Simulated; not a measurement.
The calculation used DFT PBE, scalar-relativistic, plane waves, PAW. Cutoff 420 eV, Γ-centred meshes of about 0.25 Å⁻¹ or finer for metals and 0.3 Å⁻¹ for insulators (2π included), Gaussian smearing. No spin polarisation.

Relaxed forms of WF₃:

Cell 1.

Space group C2/m (No. 12). a = 4.611 Å, b = 7.987 Å, c = 6.287 Å, α = 90.00°, β = 104.24°, γ = 90.00°
| atom | site | symmetry | x | y | z |
| --- | --- | --- | --- | --- | --- |
| W | 4g | 2 | 0.5000 | 0.3333 | 0.0000 |
| F | 4i | m | 0.7529 | 0.0000 | 0.7733 |
| F | 8j | 1 | 0.7407 | 0.1645 | 0.2269 |

Cell 2.

Space group Immm (No. 71). a = 2.675 Å, b = 4.085 Å, c = 11.940 Å, α = 90.00°, β = 90.00°, γ = 90.00°
```tsv
atom	site	symmetry	x	y	z
W	2d	mmm	0.0000	0.5000	0.0000
F	2a	mmm	0.0000	0.0000	0.0000
F	4j	mm2	0.5000	0.0000	0.6566
```

Problem. Order them by Kohn–Sham gap, widest first, and say which is lowest in energy.

Solution. Gaps on the mesh: 0.52 eV for cell 1, none for cell 2. Lowest in energy is cell 1; cell 2 lies 147 meV/atom higher. The lowest form also has the widest gap. Counting F atoms around W (those within 1.25 times the shortest such distance or 1.15 times the sum of covalent radii, 1.27 where that leaves under three; a plus sign parts nearer from farther groups): cell 1 (C2/m, 14.0 Å³/atom) has W 6; cell 2 (Immm, 16.3 Å³/atom) has W 2+2.

Gaps are read on each cell's k mesh and can be smaller between its points; Kohn–Sham gaps at this level usually fall short of measured ones, and a small gap can close altogether. Weakly bound directions are ill-defined at this level, which has no dispersion term (C2/m, Immm), and this can change margins and order among such cells. Spin–orbit coupling, which can matter for W, is left out. In Immm an odd number of electrons in the primitive cell allows no gap without spin; a larger cell or a magnetic state could open one. With atoms moved at random, cell 1 came back. Cell 2 had no clear such test and can be a saddle point. Some types were kept out of the candidates beforehand, so the set may lack a known form.

The gap in the C2/m form probably comes from metal–metal bonding rather than from the octahedral ligand field alone. W(III) is d³, and without spin polarisation a half-filled t₂g shell would normally give a metal. Here, however, the edge-sharing octahedra form a honeycomb in which each W has three equivalent W neighbours, closer than in tungsten metal. Three d electrons can then pair in three direct W–W bonds, separating filled bonding from empty antibonding states.

In Immm, W has only four near F atoms, in a plane, and the metal atoms stack in evenly spaced chains along the short a axis. The spacing allows strong d–d overlap, but the uniform repeat prevents the electrons from pairing into alternating bonds. Fewer W–F contacts and less complete W–W bonding plausibly account for its higher energy, though the two contributions are not separated here. The ordering concerns these two non-spin-polarised structures only and does not show that WF₃ resists disproportionation into tungsten and higher fluorides.

Wall time of the runs, where recorded: PBE cell relaxation (2 runs, 4 to 8 atoms), 57 s to 5.1 min each on one thread; PBE phonon run, 20 min on 3 threads. They ran on Intel Xeon 6975P-C (Granite Rapids). Launch command of the longest: `dft run input.yaml --threads 3 --pin off --max-ram 7680MiB --backend cpu --events-out ev --progress --plain --runs-dir out`. The times give a sense of scale, and aren't a controlled comparison. The hosts were shared, so the times are rough. The program was a development build.
